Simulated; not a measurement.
What DFT gives for PtCl$_{2}$

```
Pt Cl
1.0
     3.63135    0.00000    0.00000
    -1.81568    3.14484    0.00000
     0.00000   -2.09656    5.92243
Pt Cl
1 2
Direct
  0.00000 0.00000 0.00000
  0.25000 0.50000 0.75000
  0.75000 0.50000 0.25000
```

Level: r2SCAN, no spin polarisation; 500 eV; 11×11×11 Γ-centred mesh; fermi-dirac occupations (width 0.1 eV); the program, fixed geometry.

Question: Is it stable against the elements?

Answer: -0.04 eV an atom against the elements' usual phases (free molecules for gases, crystals otherwise, with no correction for O₂ or N₂), too near zero to call. Relaxing would lower it.

Question: Metal or insulator?

Answer: It is a metal, with about 6.3 states/eV a cell as the mean within 0.25 eV of the Fermi level, mostly Pt d (57 %) and Cl p (40 %).

Question: What do density and ELF say about some of the short contacts?

Answer: Pt–Cl at 2.57 Å: least valence density 0.42 e/Å³ and ELF 0.26 there. Both are smooth PAW fields, read partly inside the augmentation spheres.

Question: Where is the largest force?

Answer: The largest is on Cl2 (and as large on other atoms): 0.54 eV/Å, components (0.00, 0.00, 0.54). It makes 55° with the line to a nearest neighbour, Pt1 at 2.57 Å.

Question: What does the stress say?

Answer: The pressure is -3.1 GPa (compression positive), so with the atoms held at these fractions the cell would first shrink. The principal stresses -4.0, -2.6, -2.6 GPa differ, so its shape would change too.

Origin: a known structure type with other elements, at an estimated volume, so it need not be a known compound. Caveats: many states at the Fermi level without spin polarisation, so a magnetic state may lie lower; the Fermi level lies in a narrow band between gaps, which spin or distortion may split.

Timing: the run behind this (3 atoms in its input) took 57 s on one thread (processor not recorded). The program was a development build.
